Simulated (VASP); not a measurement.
CsI:

```
Cs I
1.0
     5.07507    0.00000    0.00000
    -2.53753    4.39514    0.00000
     0.00000    0.00000    8.94612
Cs I
2 2
Direct
  0.00000 0.00000 0.00000
  0.00000 0.00000 0.50000
  0.33333 0.66667 0.25000
  0.66667 0.33333 0.75000
```

The cell was built by a generator and needn't be a form met in nature.

The cell isn't the ideal one: hydrostatic strain -5.4%.

Base run:

- Program: VASP 6.6.1
- Functional: r2SCAN
- Potentials or basis: VASP PAW PBE potentials, release 64 (Cs_sv, I)
- Cutoff: 520 eV
- k mesh: 6 × 6 × 4
- Occupations: gaussian, width 0.01 eV
- Spin: no spin polarisation

Its results: band gap on the k mesh 4.74 eV, direct; pressure 2.5 GPa.

Question: The run is repeated on the same cell with these changes: functional from r2SCAN to PBE; occupations from gaussian, width 0.01 eV to fermi-dirac, width 0.02 eV. What comes out?

Answer: Band gap on the k mesh 4.22 eV, direct; pressure 2.7 GPa.

Caveats: spin-orbit coupling is left out, which moves the levels of the heavy elements; the PAW data sets were made with another functional, which shifts forces and pressure a little (some runs).

A k mesh can miss the band edges.

Wall time of the runs with 4 atoms in the input: PBE single point, 70 s; r2SCAN single point, 6.5 min. They ran on one MPI rank of Intel Xeon Platinum 8488C (Sapphire Rapids). Launch command: `mpirun -np 1 vasp_std > vasp.out`. The times give a sense of scale, and aren't a controlled comparison. The hosts were shared with other jobs, which can slow a run.
